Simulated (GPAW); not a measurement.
# SnGe (Fm-3m) in GPAW: further runs

The runs below take SnGe through band structure, with GLLB-SC, vdW-DF2.

Program: GPAW 26.7.0. These are calculated values, not measurements. Logs are shortened: lines on timing, memory, paths and dates and some standing lists are left out, and cuts for length are marked. The log counts tension as positive stress, the text compression.

## Step 1: Starting point

Symmetry: Fm-3m, No. 225, cubic system. The conventional cell has a = 5.802 Å, b = 5.802 Å, c = 5.802 Å, α = 90.00°, β = 90.00°, γ = 90.00°. Sn (site symmetry m-3m) has 6 Ge at 2.90 Å as nearest neighbours. Ge (site symmetry m-3m) is surrounded by 6 Sn at 2.90 Å.

The cell was built by a generator and needn't be a form met in nature.

## Step 2: Band structure, GLLB-SC

File run.py:

```python
from ase.dft.bandgap import bandgap
from ase.io import read, write
from gpaw import GPAW, PW

atoms = read('POSCAR')

calc = GPAW(mode=PW(600),
            xc='GLLBSC',
            kpts={'size': (8, 8, 8), 'gamma': True},
            occupations={'name': 'fermi-dirac', 'width': 0.05},
            nbands=18,
            convergence={'density': 1e-05, 'energy': 1e-05},
            maxiter=150,
            txt='gpaw.txt')
atoms.calc = calc
energy = atoms.get_potential_energy()
calc.write('gs.gpw')
write('result.traj', atoms)
print('Fermi level:', round(calc.get_fermi_level(), 4), 'eV')
print(f'Gap: {bandgap(calc)[0]:.4f} eV, direct: {bandgap(calc, direct=True)[0]:.4f} eV')

path = atoms.cell.bandpath('GXWKGLUWLK,UX', npoints=60, eps=1e-4)
bs_calc = calc.fixed_density(kpts=path, symmetry='off', nbands=29,
                             convergence={'bands': 'CBM+6.0', 'eigenstates': 1e-6}, txt='bands.txt')
bs = bs_calc.band_structure()
bs.write('bs.json')
print(f'Gap on the path: {bandgap(bs_calc)[0]:.4f} eV')

homo, lumo = bs_calc.get_homo_lumo()
response = calc.hamiltonian.xc.response
dxc_pot = response.calculate_discontinuity_potential(homo, lumo)
ks_gap, dxc = bs_calc.hamiltonian.xc.response.calculate_discontinuity(dxc_pot)
print(f'Kohn-Sham gap {ks_gap:.4f} eV, discontinuity {dxc:.4f} eV, gap {ks_gap + dxc:.4f} eV')
```

File POSCAR:

```
SnGe
1.0
    0.0000000000      2.9011000000      2.9011000000
    2.9011000000      0.0000000000      2.9011000000
    2.9011000000      2.9011000000      0.0000000000
Sn Ge
1 1
Direct
    0.5000000000      0.5000000000      0.5000000000
    0.0000000000      0.0000000000      0.0000000000
```

Potentials or basis: the program's PAW data sets (release 1.2.1) made for this functional, pw.

The run is started by

```
$ OMP_NUM_THREADS=1 python run.py
```

gpaw.txt:

```text
___ ___ ___ _ _ _
 |   |   |_  | | | |
 | | | | | . | | | |
 |__ |  _|___|_____|  26.7.0
 |___|_|

Input parameters:
  convergence: {density: 1e-05,
                energy: 1e-05}
  kpts: {gamma: True,
         size: (8, 8, 8)}
  maxiter: 150
  mode: {ecut: 600.0,
         name: pw}
  nbands: 18
  occupations: {name: fermi-dirac,
                width: 0.05}
  xc: GLLBSC

System changes: positions, numbers, cell, pbc, initial_charges, initial_magmoms

Initialize ...

species:
  Sn:
    name:    Tin
    Z:       50.0
    valence: 14
    core:    36
    charge:  0.0  # [|e|]
    compensation charges:
      type: gauss
      rc: 0.38  # [Å]
      lmax: 2
    cutoffs:
      filter: 2.23  # [Å]
      core: 2.35  # [Å]
    projectors
    | kind |    occ | energy [eV] | rcut [Å] |
    |------|--------|-------------|----------|
    |   5s |  2.000 |     -11.581 |    1.201 |
    |   5p |  2.000 |      -5.035 |    1.270 |
    |   4d | 10.000 |     -27.256 |    1.185 |
    |    s |        |      15.630 |    1.201 |
    |    p |        |      22.176 |    1.270 |
    |    d |        |      -0.045 |    1.185 |

    Using partial waves for Sn as LCAO basis

  Ge:
    name:    Germanium
    Z:       32.0
    valence: 4
    core:    28
    charge:  0.0  # [|e|]
    compensation charges:
      type: gauss
      rc: 0.32  # [Å]
      lmax: 2
    cutoffs:
      filter: 1.77  # [Å]
      core: 3.42  # [Å]
    projectors
    | kind |    occ | energy [eV] | rcut [Å] |
    |------|--------|-------------|----------|
    |   4s |  2.000 |     -13.001 |    1.005 |
    |   4p |  2.000 |      -5.408 |    1.005 |
    |    s |        |      14.211 |    1.005 |
    |    p |        |      21.803 |    1.005 |
    |    d |        |       0.000 |    1.005 |

    Using partial waves for Ge as LCAO basis

Reference energy: -224990.785096  # eV

Spin-paired calculation

Convergence criteria:
 Maximum [total energy] change in last 3 cyles: 1e-05 eV / valence electron
 Maximum integral of absolute [dens]ity change: 1e-05 electrons / valence electron
 Maximum integral of absolute [eigenst]ate change: 4e-08 eV^2 / valence electron
 Maximum number of scf [iter]ations: 150
 (Square brackets indicate name in SCF output, whereas a 'c' in
 the SCF output indicates the quantity has converged.)

Symmetries present (total): 48

  ( 1  0  0)  ( 1  0  0)  ( 1  0  0)  ( 1  0  0)  ( 1  0 -1)  ( 1  0 -1)
  ( 1  0 -1)  ( 1 -1  0)  ( 0  1  0)  ( 0  0  1)  ( 1  0  0)  ( 1 -1  0)
  ( 1 -1  0)  ( 1  0 -1)  ( 0  0  1)  ( 0  1  0)  ( 1 -1  0)  ( 1  0  0)

  ( 1  0 -1)  ( 1  0 -1)  ( 1 -1  0)  ( 1 -1  0)  ( 1 -1  0)  ( 1 -1  0)
  ( 0  1 -1)  ( 0  0 -1)  ( 1  0  0)  ( 1  0 -1)  ( 0 -1  1)  ( 0 -1  0)
  ( 0  0 -1)  ( 0  1 -1)  ( 1  0 -1)  ( 1  0  0)  ( 0 -1  0)  ( 0 -1  1)

  ( 0  1  0)  ( 0  1  0)  ( 0  1  0)  ( 0  1  0)  ( 0  1 -1)  ( 0  1 -1)
  ( 1  0  0)  ( 0  1 -1)  ( 0  0  1)  (-1  1  0)  ( 1  0 -1)  ( 0  1  0)
  ( 0  0  1)  (-1  1  0)  ( 1  0  0)  ( 0  1 -1)  ( 0  0 -1)  (-1  1  0)

  ( 0  1 -1)  ( 0  1 -1)  ( 0  0  1)  ( 0  0  1)  ( 0  0  1)  ( 0  0  1)
  ( 0  0 -1)  (-1  1  0)  ( 1  0  0)  ( 0  1  0)  ( 0 -1  1)  (-1  0  1)
  ( 1  0 -1)  ( 0  1  0)  ( 0  1  0)  ( 1  0  0)  (-1  0  1)  ( 0 -1  1)

  ( 0  0 -1)  ( 0  0 -1)  ( 0  0 -1)  ( 0  0 -1)  ( 0 -1  1)  ( 0 -1  1)
  ( 1  0 -1)  ( 0  1 -1)  ( 0 -1  0)  (-1  0  0)  ( 1 -1  0)  ( 0  0  1)
  ( 0  1 -1)  ( 1  0 -1)  (-1  0  0)  ( 0 -1  0)  ( 0 -1  0)  (-1  0  1)

  ( 0 -1  1)  ( 0 -1  1)  ( 0 -1  0)  ( 0 -1  0)  ( 0 -1  0)  ( 0 -1  0)
  ( 0 -1  0)  (-1  0  1)  ( 1 -1  0)  ( 0  0 -1)  ( 0 -1  1)  (-1  0  0)
  ( 1 -1  0)  ( 0  0  1)  ( 0 -1  1)  (-1  0  0)  ( 1 -1  0)  ( 0  0 -1)

  (-1  1  0)  (-1  1  0)  (-1  1  0)  (-1  1  0)  (-1  0  1)  (-1  0  1)
  ( 0  1  0)  ( 0  1 -1)  (-1  0  1)  (-1  0  0)  ( 0  0  1)  ( 0 -1  1)
  ( 0  1 -1)  ( 0  1  0)  (-1  0  0)  (-1  0  1)  ( 0 -1  1)  ( 0  0  1)

  (-1  0  1)  (-1  0  1)  (-1  0  0)  (-1  0  0)  (-1  0  0)  (-1  0  0)
  (-1  1  0)  (-1  0  0)  ( 0  0 -1)  ( 0 -1  0)  (-1  1  0)  (-1  0  1)
  (-1  0  0)  (-1  1  0)  ( 0 -1  0)  ( 0  0 -1)  (-1  0  1)  (-1  1  0)

512 k-points: 8 x 8 x 8 Monkhorst-Pack grid + [1/16,1/16,1/16]
29 k-points in the irreducible part of the Brillouin zone
       k-points in crystal coordinates                weights
   0:     0.00000000    0.00000000    0.00000000          1/512
   1:     0.12500000    0.12500000    0.00000000          6/512
   2:     0.12500000    0.12500000    0.12500000          8/512
   3:     0.25000000    0.12500000    0.12500000         12/512
   4:     0.25000000    0.25000000    0.00000000          6/512
   5:     0.25000000    0.25000000    0.12500000         24/512
   6:     0.25000000    0.25000000    0.25000000          8/512
   7:     0.37500000    0.25000000   -0.37500000         24/512
   8:     0.37500000    0.25000000    0.12500000         24/512
   9:     0.37500000    0.25000000    0.25000000         24/512
          ...
  28:     0.50000000    0.50000000    0.50000000          4/512

Wave functions: Plane wave expansion
  Cutoff energy: 600.000 eV
  Number of coefficients (min, max): 1612, 1660
  Pulay-stress correction: 0.000000 eV/Ang^3 (de/decut=0.000000)
  Using FFTW library
  ScaLapack parameters: grid=1x1, blocksize=None
  Wavefunction extrapolation:
    Improved wavefunction reuse through dual PAW basis

Occupation numbers: Fermi-Dirac:
  width: 0.0500  # eV

Eigensolver
   Davidson(niter=2)

Densities:
  Coarse grid: 24*24*24 grid
  Fine grid: 48*48*48 grid
  Total Charge: 0.000000

Density mixing:
  Method: separate
  Backend: msr1
  Linear mixing parameter: 0.05
  old densities: 10
  Width of damping distribution: 1.1
  Damping of long wavelength oscillations: 20

Hamiltonian:
  XC and Coulomb potentials evaluated on a 48*48*48 grid
  Using the GLLBSC Exchange-Correlation functional
  External potential:
    NoExternalPotential

XC parameters: GLLBSC functional being used consists of
  -----------------------------------------------------------------------
  | Weight | Module     | Description                                   |
  -----------------------------------------------------------------------
  |  1.000 | SCREENING  | GGA_X_PBE_SOL with 2 nearest neighbor stencil |
  |  1.000 | RESPONSE   | eps=0.0500 eV                                 |
  |  1.000 | XC         | GGA_C_PBE_SOL with 2 nearest neighbor stencil |
  -----------------------------------------------------------------------

Number of atoms: 2
Number of atomic orbitals: 13
Number of bands in calculation: 18
Number of valence electrons: 18
Bands to converge: occupied

... initialized

Initializing position-dependent things.

Density initialized from atomic densities
Creating initial wave functions:
  13 bands from LCAO basis set
  5 bands from random numbers

                Sn

       Ge

Atomic positions and initial magnetic moments

Positions:
   0 Sn     2.901100    2.901100    2.901100    ( 0.0000,  0.0000,  0.0000)
   1 Ge     0.000000    0.000000    0.000000    ( 0.0000,  0.0000,  0.0000)

Unit cell:
           periodic     x           y           z      points  spacing
  1. axis:    yes    0.000000    2.901100    2.901100    24     0.1396
  2. axis:    yes    2.901100    0.000000    2.901100    24     0.1396
  3. axis:    yes    2.901100    2.901100    0.000000    24     0.1396

  Lengths:   4.102775   4.102775   4.102775
  Angles:   60.000000  60.000000  60.000000

Effective grid spacing dv^(1/3) = 0.1523

iter:   1    -9.232962
iter:   2    -9.143005   -1.27  -1.46
iter:   3    -9.082752   -2.89  -1.50
iter:   4    -8.957186   -3.00  -1.61
iter:   5    -8.934651   -3.63  -1.91
iter:   6    -8.934699   -3.68  -1.90
iter:   7    -8.932028   -4.85  -1.96
iter:   8    -8.939054   -4.27  -1.97
iter:   9    -8.936403   -5.04  -2.18
iter:  10    -8.933237   -4.00  -2.12
iter:  11    -8.935098   -5.31  -2.58
iter:  12    -8.935625   -4.53  -2.59
iter:  13    -8.936527   -5.87  -3.63
iter:  14    -8.936089   -7.24  -4.23
iter:  15    -8.935509   -8.20c -4.76
iter:  16    -8.935661   -8.90c -4.85
iter:  17    -8.935386   -9.74c -5.09c
iter:  18    -8.935394  -10.76c -5.75c
iter:  19    -8.935337c -11.29c -6.01c

Converged after 19 iterations.

Dipole moment: (0.000000, 0.000000, 0.000000) |e|*Ang

Energy contributions relative to reference atoms: (reference = -224990.785096)

Kinetic:        +36.907960
Potential:      -34.138410
External:        +0.000000
XC:             -12.085297
Entropy (-ST):   -0.004908
Local:           +0.382864
SIC:             +0.000000
--------------------------
Free energy:     -8.937791
Extrapolated:    -8.935337

GLLBSC response reference energy: 6.05112 eV (from Fermi level)

Showing only first 2 kpts
 Kpt  Band  Eigenvalues  Occupancy
  0     7      6.37402    0.00313
  0     8      6.37402    0.00313
  0     9      6.37402    0.00313
  0    10     12.20344    0.00000

  1     7      5.83445    1.97410
  1     8      5.83445    1.97410
  1     9      8.51287    0.00000
  1    10      9.45592    0.00000

Fermi level: 6.05113

No gap
No difference between direct/indirect transitions
Writing to gs.gpw (mode='')
```

stdout:

```text
Fermi level: 6.0511 eV
Gap: 0.0000 eV, direct: 0.0000 eV
Gap on the path: 0.0000 eV
Kohn-Sham gap -3.5258 eV, discontinuity -4.5016 eV, gap -8.0274 eV
```

bands.txt:

```text
___ ___ ___ _ _ _
 |   |   |_  | | | |
 | | | | | . | | | |
 |__ |  _|___|_____|  26.7.0
 |___|_|

Input parameters:
  convergence: {bands: CBM+6.0,
                eigenstates: 1e-06}
  gpts: [24 24 24]
  kpts: {cell: Cell([[0.0, 2.9011000000000005, 2.9011000000000005], [2.9011000000000005, 0.0, 2.9011000000000005], [2.9011000000000005, 2.9011000000000005, 0.0]]),
         kpts: [[0.      0.      0.     ]
 [0.0625  0.      0.0625 ]
 [0.125   0.      0.125  ]
 ...
[... 202 lines left out ...]
GLLBSC response reference energy: 6.05112 eV (from Fermi level)

Showing only first 2 kpts
 Kpt  Band  Eigenvalues  Occupancy
  0     7      6.37401    0.00313
  0     8      6.37401    0.00313
  0     9      6.37401    0.00313
  0    10     12.20343    0.00000

  1     7      6.22104    0.06470
  1     8      6.22104    0.06470
  1     9      7.21927    0.00000
  1    10     11.19264    0.00000

Fermi level: 6.05113

No gap
No difference between direct/indirect transitions
```

It took 27 s on 1 thread of Intel Xeon 6975P-C (Granite Rapids), shared host; peak memory 0.25 GiB.

Results:

```
Band gap along the path : none (metal or under the smearing width)
```

Levels at the corners of the path, in eV from the Fermi level:
| point | band 6 | band 7 | band 8 | band 9 | band 10 | band 11 | band 12 | band 13 |
| --- | --- | --- | --- | --- | --- | --- | --- | --- |
| Γ | -11.45 | -0.63 | 0.32 | 0.32 | 0.32 | 6.15 | 6.15 | 6.15 |
| X | -8.23 | -4.85 | -4.48 | -2.17 | -2.17 | 3.10 | 8.69 | 8.69 |
| W | -7.63 | -6.46 | -3.83 | -3.83 | 2.45 | 2.86 | 6.73 | 6.73 |
| K | -7.86 | -6.48 | -4.32 | -1.52 | -0.76 | 5.35 | 6.05 | 7.02 |
| Γ | -11.45 | -0.63 | 0.32 | 0.32 | 0.32 | 6.15 | 6.15 | 6.15 |
| L | -8.66 | -7.75 | 1.03 | 1.03 | 1.76 | 1.76 | 2.11 | 3.25 |
| U | -7.86 | -6.48 | -4.32 | -1.52 | -0.76 | 5.35 | 6.05 | 7.02 |
| W | -7.63 | -6.46 | -3.83 | -3.83 | 2.45 | 2.86 | 6.73 | 6.73 |
| L | -8.66 | -7.75 | 1.03 | 1.03 | 1.76 | 1.76 | 2.11 | 3.25 |
| K | -7.86 | -6.48 | -4.32 | -1.52 | -0.76 | 5.35 | 6.05 | 7.02 |
| U | -7.86 | -6.48 | -4.32 | -1.52 | -0.76 | 5.35 | 6.05 | 7.02 |
| X | -8.23 | -4.85 | -4.48 | -2.17 | -2.17 | 3.10 | 8.69 | 8.69 |

Caveat: a model potential gives levels but no total energy; spin-orbit coupling is left out, which moves the levels of the heavy elements.

## Step 3: Band structure, vdW-DF2

run.py, as its differences from that of step 2:

```diff
@@ -7,3 +7,3 @@
 calc = GPAW(mode=PW(600),
-            xc='GLLBSC',
+            xc={'name': 'vdW-DF2', 'backend': 'libvdwxc'},
             kpts={'size': (8, 8, 8), 'gamma': True},
@@ -16,4 +16,8 @@
 energy = atoms.get_potential_energy()
+forces = atoms.get_forces()
 calc.write('gs.gpw')
 write('result.traj', atoms)
+print(f'Energy: {energy:.6f} eV')
+print('Forces (eV/A):')
+print(forces.round(4))
 print('Fermi level:', round(calc.get_fermi_level(), 4), 'eV')
@@ -27,7 +31 @@
 print(f'Gap on the path: {bandgap(bs_calc)[0]:.4f} eV')
-
-homo, lumo = bs_calc.get_homo_lumo()
-response = calc.hamiltonian.xc.response
-dxc_pot = response.calculate_discontinuity_potential(homo, lumo)
-ks_gap, dxc = bs_calc.hamiltonian.xc.response.calculate_discontinuity(dxc_pot)
-print(f'Kohn-Sham gap {ks_gap:.4f} eV, discontinuity {dxc:.4f} eV, gap {ks_gap + dxc:.4f} eV')
```

POSCAR is that of step 2.

Potentials or basis: GPAW PAW data sets (gpaw-data 1.2.1), pw.

The run is started by

```
$ OMP_NUM_THREADS=1 python run.py
```

Run time: 22 s. Hardware: 1 thread of Intel Xeon 6975P-C (Granite Rapids), shared host; peak memory 0.27 GiB.

Results (log left out):

| Property | Result |
| --- | --- |
| Free energy | -179.8493 eV |
| Band gap along the path | none (metal or under the smearing width) |

Levels at the corners of the path, in eV from the Fermi level:
```tsv
point	band 6	band 7	band 8	band 9	band 10	band 11	band 12	band 13
Γ	-11.51	-1.13	0.21	0.21	0.21	5.98	5.98	5.98
X	-8.42	-4.81	-4.69	-2.16	-2.16	3.67	8.39	8.39
W	-7.83	-6.67	-3.70	-3.70	2.33	2.72	7.12	7.12
K	-8.05	-6.65	-4.17	-1.51	-0.78	5.72	5.86	6.87
Γ	-11.51	-1.13	0.21	0.21	0.21	5.98	5.98	5.98
L	-8.78	-7.85	1.02	1.02	1.71	1.71	2.16	3.23
U	-8.05	-6.65	-4.17	-1.51	-0.78	5.72	5.86	6.87
W	-7.83	-6.67	-3.70	-3.70	2.33	2.72	7.12	7.12
L	-8.78	-7.85	1.02	1.02	1.71	1.71	2.16	3.23
K	-8.05	-6.65	-4.17	-1.51	-0.78	5.72	5.86	6.87
U	-8.05	-6.65	-4.17	-1.51	-0.78	5.72	5.86	6.87
X	-8.42	-4.81	-4.69	-2.16	-2.16	3.67	8.39	8.39
```

Caveat: the PAW data sets were made with another functional, which shifts forces and pressure a little; spin-orbit coupling is left out, which moves the levels of the heavy elements.
